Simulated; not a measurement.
**Kick test of a cell of SnBiO2**

It was reached by relaxing an invented guess, and it needn't be the stable form of this composition.

These are results of DFT PBE, scalar-relativistic, plane waves, PAW, not measurements. Settings: cutoff 420 eV, Γ-centred mesh 6×10×4 on the computed 8-atom cell, Gaussian smearing of 0.10 eV; no spin polarisation.

The cell below (8 atoms, space group P2_1/m (No. 11)) is relaxed within its symmetry.

```xyz
8
Lattice="5.2822 0.0000 0.1707 0.0000 3.4108 0.0000 -0.3915 0.0000 8.5905" Properties=species:S:1:pos:R:3 pbc="T T T"
Sn    1.1005    0.8527    1.0981
Sn    3.7903    2.5581    7.6632
Bi    1.1101    0.8527    5.2927
Bi    3.7806    2.5581    3.4686
O     5.0414    2.5581    1.2090
O     0.2882    0.8527    3.2565
O    -0.1506    0.8527    7.5523
O     4.6025    2.5581    5.5048
```

For the test it was strained at random (σ = 1.5 % a component), the atoms were moved at random (σ = 0.10 Å), and all was relaxed again on a coarse 6×4×4 mesh (in the run’s order of axes) with 0.20 eV smearing, with no symmetry imposed.

Spin–orbit coupling, which can matter for Bi, is left out.

Question: Does it come back?

Answer: It returns, within 1 meV/atom of the unmoved cell on that mesh and with the same symmetry when read at 0.1 Å (P-1 at 0.01 Å, so small strains and shifts remain). So it is stable against the distortions that fit this cell and that this random move excites. Modes that don't fit the cell aren't tested.

Wall time of the runs with 8 atoms in the input, where recorded: PBE single point, 9.3 s; PBE cell relaxation (2 runs), 2.9 to 3.3 min each. They ran on one thread of Intel Xeon 6975P-C (Granite Rapids). Launch command: `dft run input.yaml --threads 1 --pin off --max-ram 2560MiB --backend cpu --events-out ev --progress --plain --runs-dir out`. Each time covers all that its run computed. The hosts were shared with other jobs. The program was a development build.
